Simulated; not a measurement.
**Energy ranking of Ni₂Te₂O structures**

All numbers below come from DFT PBE, scalar-relativistic, plane waves, PAW. Settings: cutoff 420 eV, Γ-centred meshes spaced at most about 0.3 Å⁻¹, and about 0.25 Å⁻¹ or finer for metals (2π included), Gaussian smearing. No spin polarisation.

The zero of energy is the elements' standard structures at the same level (O₂ as a molecule); no fitted shifts are applied.

Temperature and zero-point effects are left out. The comparison covers the computed candidates alone. For metals, differences of a few meV/atom aren't resolved. No dispersion correction is applied, so the spacing and binding between layers, chains or molecules are poorly described (P-3m1, R-3m), and this can change margins and order among such cells. These runs have no spin–orbit coupling, which can matter for Te. A magnetic state wasn't ruled out in cells without spin, among them I4/mmm, P4/mmm, P-3m1, R-3m. No Hubbard U is applied to the 3d shell of Ni. The reference form of Te is held partly by dispersion forces, which this level lacks.

Invented guesses were relaxed alike, and ends that match in structure were merged. ΔE counts from the first row. Coordination counts O or Te atoms around Ni (for each partner element, those within 1.25 times its shortest distance or 1.15 times the sum of covalent radii, where it is the nearest in units of that sum or under 1.3; a plus sign parts groups by distance over the sum of covalent radii). The ends were matched against large subsets of the Crystallography Open Database and the Materials Project, so a missing match doesn't prove that a structure is unreported.

```csv
#,reached from,type and space group,atoms,Å³/atom,coordination,ΔE (meV/atom),gap on mesh (eV),in databases
1,a cell proposed by chemical analogy,I4/mmm (No. 139),5,17.7,Ni 6,0,0.00,no match
2,a cell proposed by chemical analogy,P4/mmm (No. 123),5,21.2,Ni 6,26,0.00,no match
3,a cell proposed by chemical analogy,P-3m1 (No. 164),5,18.3,Ni 3+3,103,0.00,no match
4,a cell proposed by chemical analogy,R-3m (No. 166),5,18.6,Ni 3+3,105,0.00,no match
```

The lowest: Space group I4/mmm (No. 139), tetragonal, a = 3.895 Å, c = 11.674 Å. Ni has 2 O at 1.95 Å and 4 Te at 2.68 Å; Te has 4 Ni at 2.68 Å; around O lie 4 Ni at 1.95 Å. Its energy over the elements is −0.25 eV/atom. Whether it is stable depends on the other phases of the system, which aren't compared here. An observed structure of this formula, if there is one, may be missing.

```cif
data_structure
_symmetry_space_group_name_H-M 'P 1'
_symmetry_Int_Tables_number 1
_cell_length_a 6.4541
_cell_length_b 6.4541
_cell_length_c 6.4541
_cell_angle_alpha 144.876
_cell_angle_beta 144.876
_cell_angle_gamma 50.519
_cell_volume 88.55
loop_
_atom_site_label
_atom_site_type_symbol
_atom_site_fract_x
_atom_site_fract_y
_atom_site_fract_z
_atom_site_occupancy
Ni1 Ni 0.50000 0.00000 0.50000 1
Ni2 Ni 0.00000 0.50000 0.50000 1
Te1 Te 0.84201 0.84201 0.00000 1
Te2 Te 0.15799 0.15799 0.00000 1
O1 O 0.50000 0.50000 0.00000 1
```

The second: Space group P4/mmm (No. 123), tetragonal, a = 3.935 Å, c = 6.854 Å. Ni has 2 O at 1.97 Å and 4 Te at 2.64 Å; Te has 4 Ni at 2.64 Å; O has 4 Ni at 1.97 Å. Counting O or Te atoms around Ni, the first and the second both have Ni 6. Cells relaxed within their symmetry can be saddle points. Some types were kept out of the candidates beforehand, so the set may lack a known form.
